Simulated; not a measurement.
**ZnCd3Se2S2: a first pass over candidate cells**

Method: DFT PBE, scalar-relativistic, plane waves, PAW. The screen uses 420 eV, coarse Γ-centred meshes (up to 0.6 Å⁻¹ on the start cell), Gaussian smearing of 0.15 eV, tolerances of 0.08 eV/Å and 0.8 GPa and 16 steps at most, with the symmetry of each start kept. No spin polarisation. Energies are free energies per atom, good to about 0.1 eV/atom between metallic cells, end volumes are rough, and groups of ends are read at 0.1 Å.

The candidates are structure types from databases with the species swapped, cells proposed by chemical analogy and random cells on Wyckoff sites, with guessed sizes.

```csv
#,made from,sites,V start (Å³/atom)
1,random sites (P6/mmm),Zn 1b; Cd 3g; Se 2c; S 2d,27.7
2,proposed by analogy (Fmm2),"Zn 4a; Cd 8b, 4a; Se 8d; S 8c",22.7
3,random sites (P6mm),"Zn 1a; Cd 3c; Se 1a, 1a; S 2b",28.1
4,random sites (P6/mmm),Zn 1b; Cd 3f; Se 2c; S 2d,27.3
5,proposed by analogy (Cmm2),"Zn 2a; Cd 4c, 2b; Se 4d; S 4e",22.7
6,random sites (P-6m2),"Zn 1e; Cd 3k; Se 2i; S 1b, 1d",25.4
7,random sites (P4/mmm),"Zn 1c; Cd 2g, 1a; Se 2f; S 1b, 1d",26.3
8,TiAl2Cr3C2 cell (P3m1),"Zn 1a; Cd 1c, 1c, 1a; Se 1b, 1b; S 1a, 1c",21.0
9,In3CuAs2Se2 cell (P-4m2),"Zn 1a; Cd 2f, 1d; Se 2g; S 2g",26.8
10,random sites (P-6m2),"Zn 1b; Cd 3j; Se 2i; S 1d, 1a",28.5
11,random sites (P6/mmm),Zn 1b; Cd 3f; Se 2e; S 2d,22.7
12,proposed by analogy (P-4m2),"Zn 1a; Cd 2f, 1d; Se 2g; S 2g",22.7
13,proposed by analogy (Pmn2_1),"Zn 2a; Cd 4b, 2a; Se 4b; S 2a, 2a",22.7
14,random sites (P6/mmm),"Zn 1b; Cd 2e, 1a; Se 2c; S 2d",28.7
15,proposed by analogy (P3m1),"Zn 1a; Cd 1b, 1c, 1b; Se 1c, 1b; S 1b, 1a",22.7
16,Ti3NbAl2C2 cell (P3m1),"Zn 1a; Cd 1c, 1c, 1a; Se 1a, 1c; S 1b, 1b",23.2
17,random sites (P-6m2),"Zn 1b; Cd 3k; Se 1d, 1e; S 2i",29.4
18,random sites (I4/mmm),"Zn 2a; Cd 4c, 2b; Se 4d; S 4e",26.6
```

**Question.** What does the screen give?

**Answer.** The lowest end has space group Pmn2_1 (No. 31) and 26.2 Å³/atom; only candidate 13 reaches it. The lowest start before relaxing, candidate 9, ends close behind. 5 other ends lie within 0.1 eV/atom of it, so the top isn't resolved yet.

| # | E start (eV/atom) | E end (eV/atom) | end group | V end (Å³/atom) | finished | same end as |
| --- | --- | --- | --- | --- | --- | --- |
| 13 | 0.18 | 0.00 | Pmn2_1 | 26.2 | yes | - |
| 2 | 0.17 | 0.00 | Fmm2 | 26.2 | yes | - |
| 5 | 0.20 | 0.03 | Cmm2 | 26.3 | yes | - |
| 15 | 0.22 | 0.04 | P3m1 | 26.4 | yes | - |
| 12 | 0.24 | 0.04 | P-4m2 | 26.2 | yes | - |
| 9 | 0.05 | 0.04 | P-4m2 | 26.3 | yes | - |
| 16 | 0.83 | 0.23 | P3m1 | 21.3 | yes | - |
| 8 | 1.47 | 0.24 | P3m1 | 21.3 | yes | - |
| 10 | 2.75 | 0.68 | P-6m2 | 25.8 | yes | - |
| 6 | 4.85 | 0.68 | P-6m2 | 50.7 | yes | - |
| 18 | 1.02 | 0.91 | I4/mmm | 24.3 | yes | - |
| 3 | 4.14 | 0.95 | P6mm | 37.3 | stopped early | - |
| 11 | 1.46 | 1.00 | P6/mmm | 24.9 | yes | - |
| 14 | 1.88 | 1.02 | P6/mmm | 29.1 | yes | - |
| 17 | 4.98 | 1.07 | P-6m2 | 53.7 | yes | - |
| 7 | 2.46 | 1.12 | P4/mmm | 36.2 | yes | - |
| 1 | 3.82 | 1.14 | P6/mmm | 43.3 | yes | - |
| 4 | 3.21 | 1.23 | P6/mmm | 46.5 | yes | - |

Energies count from the lowest end; groups are read at 0.1 Å. Cells stopped early, at the step cap or the time limit, are upper bounds. Ends are matched loosely, so a merged end can be a slightly distorted copy, and ends listed apart can be strained forms of one structure.

The runs shown took about 11 CPU minutes on Intel(R) Xeon(R) 6975P-C (Granite Rapids), a shared host. Some candidate types were left out of the draw beforehand, so a known form may be missing.
